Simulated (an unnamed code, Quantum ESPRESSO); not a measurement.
**CdS (Hawleyite): third-order response**

Aim: Raman and infrared lines of CdS (Hawleyite).

Method: DFT LDA, scalar-relativistic, plane waves, PseudoDojo norm-conserving pseudopotentials, in Quantum ESPRESSO 8.0 development, patched.

## 1. The starting structure

Symmetry: F-43m, No. 216, cubic system. The conventional cell has a = 5.833 Å, b = 5.833 Å, c = 5.833 Å, α = 90.00°, β = 90.00°, γ = 90.00°. Nearest to Cd lie 4 S at 2.53 Å. S has 4 Cd at 2.53 Å nearest. Farther neighbours and most contacts between anions are not listed.

## 2. A probe with smearing

A cheap run with smearing and empty bands tells whether the crystal has a gap, which decides between fixed occupations and smearing later on.

Input file probe.in:

```
&CONTROL
  calculation = 'scf'
  prefix      = 'x'
  outdir      = './tmp'
  pseudo_dir  = './pseudo'
  tprnfor     = .true.
  tstress     = .true.
  verbosity   = 'high'
/
&SYSTEM
  ibrav       = 0
  nat         = 2
  ntyp        = 2
  ecutwfc     = 102.0
  occupations = 'smearing'
  smearing    = 'gaussian'
  degauss     = 0.01
/
&ELECTRONS
  conv_thr         = 1.0d-07
  mixing_beta      = 0.7
  electron_maxstep = 100
/
ATOMIC_SPECIES
 Cd    112.4140  Cd.upf
 S      32.0600  S.upf
CELL_PARAMETERS angstrom
    -2.916500000    0.000000000    2.916500000
     0.000000000    2.916500000    2.916500000
    -2.916500000    2.916500000    0.000000000
ATOMIC_POSITIONS crystal
 Cd     0.000000000   0.000000000   0.000000000
 S      0.250000000   0.250000000   0.250000000
K_POINTS automatic
 6 6 6 0 0 0
```

Started as:

```console
$ OMP_NUM_THREADS=1 mpirun -n 8 pw.x -nk 8 -in probe.in > probe.out
```

The log of the run:

```text
[banners, grids, parts of the stress and lines that vanish by symmetry left out]
Program PWSCF v.8.0dev
     In Cd.upf r*V + 2Z of the local potential adds  1.5E-02 Ry bohr^3 between 6 and 10 bohr.
     Times the mean valence density, that enters the energy per atom
[...]
kinetic-energy cutoff     =     102.0000  Ry
     charge density cutoff     =     408.0000  Ry
     scf convergence threshold =      1.0E-07
[...]
Exchange-correlation= SLA-PW-NOGX-NOGC
                           (   1   4   0   0   0   0   0)
[...]
24 Sym. Ops. (no inversion) found
[...]
(     0          1          0      )
                  (     0          0          1      )
[...]
(  0.0000000  1.0000000  0.0000000 )
                  (  0.0000000  0.0000000  1.0000000 )
[...]
(     1          0         -1      )
[...]
(  0.0000000  1.0000000  0.0000000 )
[...]
(    -1          0          1      )
                  (    -1          0          0      )
[...]
(  0.0000000  0.0000000  1.0000000 )
                  (  0.0000000 -1.0000000  0.0000000 )
[...]
number of k points=    16  Gaussian smearing, width (Ry)=  0.0100
[...]
End of self-consistent calculation
[...]
the Fermi energy is     7.1471 ev
!    total energy              =    -372.77644532 Ry
[...]
convergence has been achieved in   7 iterations
[...]
atom    1 type  1   force =     0.00000000    0.00000000    0.00000000
     atom    2 type  2   force =     0.00000000    0.00000000    0.00000000
[...]
Total force =     0.000000     Total SCF correction =     0.000000
[...]
total   stress  (Ry/bohr**3)                   (kbar)     P=      -24.22
[...]
XML data file, charge density, pseudopotentials, collected wavefunctions

   JOB DONE.
```

It took 5.4 s on 8 MPI ranks of Intel Xeon at 2.70GHz, shared host; 41 s of CPU time.

This step gave:

- volume per atom: 24.81 Å³
- pressure: -2.422 GPa
- gap on the k-mesh: 0.8604 eV

A gap of 0.86 eV opens on this mesh, so the crystal is taken as an insulator; the start stands at -2.4 GPa.

## 3. Relaxing the cell and atoms

Frequencies change by per cents with a per cent of volume, so the structure is first brought to rest at this level of theory.

Input file relax.in:

```
&CONTROL
  calculation   = 'vc-relax'
  prefix        = 'x'
  outdir        = './tmp'
  pseudo_dir    = './pseudo'
  tprnfor       = .true.
  tstress       = .true.
  forc_conv_thr = 2.0d-05
  etot_conv_thr = 1.0d-07
  nstep         = 40
/
&SYSTEM
  ibrav       = 0
  nat         = 2
  ntyp        = 2
  ecutwfc     = 102.0
  occupations = 'fixed'
  nbnd        = 15
/
&ELECTRONS
  conv_thr         = 1.0d-11
  mixing_beta      = 0.7
  electron_maxstep = 100
/
&IONS
/
&CELL
  press_conv_thr = 0.2
/
ATOMIC_SPECIES
 Cd    112.4140  Cd.upf
 S      32.0600  S.upf
CELL_PARAMETERS angstrom
    -2.916500000    0.000000000    2.916500000
     0.000000000    2.916500000    2.916500000
    -2.916500000    2.916500000    0.000000000
ATOMIC_POSITIONS crystal
 Cd     0.000000000   0.000000000   0.000000000
 S      0.250000000   0.250000000   0.250000000
K_POINTS automatic
 10 10 10 0 0 0
```

Started as:

```console
$ OMP_NUM_THREADS=1 mpirun -n 8 pw.x -nk 8 -in relax.in > relax.out
```

The log of the run:

```text
[banners, grids, parts of the stress and lines that vanish by symmetry left out]
[banner, memory and clock lines left out]
Program PWSCF v.8.0dev

[...]
kinetic-energy cutoff     =     102.0000  Ry
     charge density cutoff     =     408.0000  Ry
     scf convergence threshold =      1.0E-11
[...]
energy convergence thresh.=      1.0E-07
     force convergence thresh. =      2.0E-05
     press convergence thresh. =      2.0E-01
     Exchange-correlation= SLA-PW-NOGX-NOGC
                           (   1   4   0   0   0   0   0)
[...]
24 Sym. Ops. (no inversion) found
[...]
number of k points=    47
[...]
End of self-consistent calculation
[...]
highest occupied, lowest unoccupied level (ev):     6.7025    7.5649
!    total energy              =    -372.77668365 Ry
[...]
convergence has been achieved in  10 iterations
[...]
atom    1 type  1   force =    -0.00000000    0.00000000    0.00000000
     atom    2 type  2   force =     0.00000000   -0.00000000   -0.00000000
     Total force =     0.000000     Total SCF correction =     0.000000
[...]
total   stress  (Ry/bohr**3)                   (kbar)     P=      -24.06
[...]
number of bfgs steps    =   0
[...]
CELL_PARAMETERS (angstrom)
[...]
ATOMIC_POSITIONS (crystal)
Cd               0.0000000000        0.0000000000        0.0000000000
S                0.2500000000        0.2500000000        0.2500000000
[...]
New effective cutoffs (rho, wfc):  410.15  102.84
[...]
End of self-consistent calculation
[...]
highest occupied, lowest unoccupied level (ev):     6.8793    7.7678
!    total energy              =    -372.77725252 Ry
[...]
convergence has been achieved in   6 iterations
[...]
atom    1 type  1   force =     0.00000000    0.00000000   -0.00000000
     atom    2 type  2   force =     0.00000000    0.00000000    0.00000000
     Total force =     0.000000     Total SCF correction =     0.000000
[...]
total   stress  (Ry/bohr**3)                   (kbar)     P=      -16.76
[...]
number of bfgs steps    =   1
[...]
CELL_PARAMETERS (angstrom)
[...]
ATOMIC_POSITIONS (crystal)
Cd              -0.0000000000       -0.0000000000        0.0000000000
S                0.2500000000        0.2500000000        0.2500000000
[...]
New effective cutoffs (rho, wfc):  415.25  104.12
[...]
End of self-consistent calculation
[...]
highest occupied, lowest unoccupied level (ev):     7.1511    8.0785
!    total energy              =    -372.77770541 Ry
[...]
convergence has been achieved in   8 iterations
[...]
atom    1 type  1   force =     0.00000000    0.00000000    0.00000000
     atom    2 type  2   force =     0.00000000    0.00000000    0.00000000
     Total force =     0.000000     Total SCF correction =     0.000000
[...]
total   stress  (Ry/bohr**3)                   (kbar)     P=       -4.97
[...]
number of bfgs steps    =   2
[...]
CELL_PARAMETERS (angstrom)
[...]
ATOMIC_POSITIONS (crystal)
[...]
New effective cutoffs (rho, wfc):  417.39  104.65
[...]
End of self-consistent calculation
[...]
highest occupied, lowest unoccupied level (ev):     7.2660    8.2094
!    total energy              =    -372.77774592 Ry
[...]
convergence has been achieved in   8 iterations
[...]
atom    1 type  1   force =     0.00000000    0.00000000   -0.00000000
     atom    2 type  2   force =     0.00000000    0.00000000    0.00000000
     Total force =     0.000000     Total SCF correction =     0.000000
[...]
total   stress  (Ry/bohr**3)                   (kbar)     P=        0.23
[...]
number of bfgs steps    =   3
[...]
CELL_PARAMETERS (angstrom)
[...]
ATOMIC_POSITIONS (crystal)
[...]
New effective cutoffs (rho, wfc):  417.29  104.63
[...]
End of self-consistent calculation
[...]
highest occupied, lowest unoccupied level (ev):     7.2609    8.2036
!    total energy              =    -372.77774601 Ry
[...]
convergence has been achieved in   5 iterations
[...]
atom    1 type  1   force =     0.00000000    0.00000000   -0.00000000
     atom    2 type  2   force =     0.00000000    0.00000000    0.00000000
     Total force =     0.000000     Total SCF correction =     0.000000
[...]
total   stress  (Ry/bohr**3)                   (kbar)     P=       -0.00
[...]
bfgs converged in   5 scf cycles and   4 bfgs steps
[...]
End of BFGS Geometry Optimization
     Final enthalpy           =    -372.7777460094 Ry
     File ./tmp/x.bfgs deleted, as requested
[...]
CELL_PARAMETERS (angstrom)
[...]
ATOMIC_POSITIONS (crystal)
Cd              -0.0000000000       -0.0000000000        0.0000000000
S                0.2500000000        0.2500000000        0.2500000000
[...]
Final scf calculation at the relaxed structure.
[...]
kinetic-energy cutoff     =     102.0000  Ry
     charge density cutoff     =     408.0000  Ry
     scf convergence threshold =      1.0E-13
[...]
press convergence thresh. =      2.0E-01
     Exchange-correlation= SLA-PW-NOGX-NOGC
                           (   1   4   0   0   0   0   0)
[...]
24 Sym. Ops. (no inversion) found
[...]
number of k points=    47
[...]
End of self-consistent calculation
[...]
highest occupied, lowest unoccupied level (ev):     7.2609    8.2036
!    total energy              =    -372.77771699 Ry
[...]
convergence has been achieved in  11 iterations
[...]
atom    1 type  1   force =     0.00000000    0.00000000    0.00000000
     atom    2 type  2   force =     0.00000000    0.00000000    0.00000000
     Total force =     0.000000     Total SCF correction =     0.000000
[...]
total   stress  (Ry/bohr**3)                   (kbar)     P=       -0.29
[...]
XML data file, charge density, pseudopotentials, collected wavefunctions
```

Elapsed: 89 s, on 8 MPI ranks; 12 min of CPU time.

The steps of the relaxation:

```
step  energy less that of the first step (eV)  largest force (eV/Å)  pressure (GPa)  volume (Å³)
   1                                   0.0000                0.0000           -2.41        49.62
   2                                  -0.0077                0.0000           -1.68        49.01
   3                                  -0.0139                0.0000           -0.50        48.11
   4                                  -0.0145                0.0000            0.02        47.74
   5                                  -0.0145                0.0000            0.00        47.76
   6                                  -0.0141                0.0000           -0.03        47.76
```

| conventional cell, symmetrised | before | after | change |
| --- | --- | --- | --- |
| a (Å) | 5.833 | 5.759 | -1.3 % |
| b (Å) | 5.833 | 5.759 | -1.3 % |
| c (Å) | 5.833 | 5.759 | -1.3 % |
| volume (Å³/atom) | 24.81 | 23.88 | -3.7 % |

The relaxed structure:

```
CELL_PARAMETERS angstrom
-2.87960 0.00000 2.87960
0.00000 2.87960 2.87960
-2.87960 2.87960 0.00000
ATOMIC_POSITIONS crystal
Cd 0.00000 0.00000 0.00000
S 0.25000 0.25000 0.25000
```

The last row of the table of steps is pw.x's closing run on a basis chosen anew for the final cell, so its energy can jump.

Numbers from this step:

| Quantity | Value |
| --- | --- |
| volume per atom | 23.88 Å³ |
| pressure | -0.02900 GPa |
| gap on the k-mesh | 0.9427 eV |

The volume changes by -3.7 % from the cell with which this run began.

## 4. Ground state

The response is built on this ground state, so it is converged far tighter than an energy would need. With a gap, occupations are fixed, which also allows the response to an electric field.

Input file scf.in:

```
&CONTROL
  calculation = 'scf'
  prefix      = 'x'
  outdir      = './tmp'
  pseudo_dir  = './pseudo'
  tprnfor     = .true.
  tstress     = .true.
/
&SYSTEM
  ibrav       = 0
  nat         = 2
  ntyp        = 2
  ecutwfc     = 102.0
  occupations = 'fixed'
  nbnd        = 15
/
&ELECTRONS
  conv_thr         = 1.0d-12
  mixing_beta      = 0.7
  electron_maxstep = 100
/
ATOMIC_SPECIES
 Cd    112.4140  Cd.upf
 S      32.0600  S.upf
CELL_PARAMETERS angstrom
    -2.879599214    0.000000000    2.879599214
     0.000000000    2.879599214    2.879599214
    -2.879599214    2.879599214    0.000000000
ATOMIC_POSITIONS crystal
 Cd     0.000000000   0.000000000   0.000000000
 S      0.250000000   0.250000000   0.250000000
K_POINTS automatic
 12 12 12 0 0 0
```

Started as:

```console
$ OMP_NUM_THREADS=1 mpirun -n 8 pw.x -nk 8 -in scf.in > scf.out
```

The log of the run:

```text
[banners, grids, parts of the stress and lines that vanish by symmetry left out]
[banner, memory and clock lines left out]
Program PWSCF v.8.0dev

[...]
kinetic-energy cutoff     =     102.0000  Ry
     charge density cutoff     =     408.0000  Ry
     scf convergence threshold =      1.0E-12
[...]
Exchange-correlation= SLA-PW-NOGX-NOGC
                           (   1   4   0   0   0   0   0)
[...]
24 Sym. Ops. (no inversion) found
[...]
number of k points=    72
[...]
End of self-consistent calculation
[...]
highest occupied, lowest unoccupied level (ev):     7.2607    8.2036
!    total energy              =    -372.77772241 Ry
[...]
convergence has been achieved in  11 iterations
[...]
atom    1 type  1   force =     0.00000000    0.00000000    0.00000000
     atom    2 type  2   force =    -0.00000000    0.00000000   -0.00000000
     Total force =     0.000000     Total SCF correction =     0.000000
[...]
total   stress  (Ry/bohr**3)                   (kbar)     P=       -0.28
[...]
XML data file, charge density, pseudopotentials, collected wavefunctions
```

It took 33 s on 8 MPI ranks.

Read from the output:

```yaml
pressure: -0.02800 GPa
gap_on_the_k_mesh: 0.9429 eV
```

The cell stands at -0.028 GPa, close enough for phonons.

(Continued in part 2 of 3.)

[Host names and launcher messages were left out of these logs when they were recorded.]

[Logs are printed without paths, hosts, clocks, repeated set-up lines and the standing remarks that a program may print on its own settings, such as how far it seeks lower states.]

[Hosts, paths, dates, database ids (printed as entryN), source tags and the programs' standing remarks are cut or masked in the printed files.]
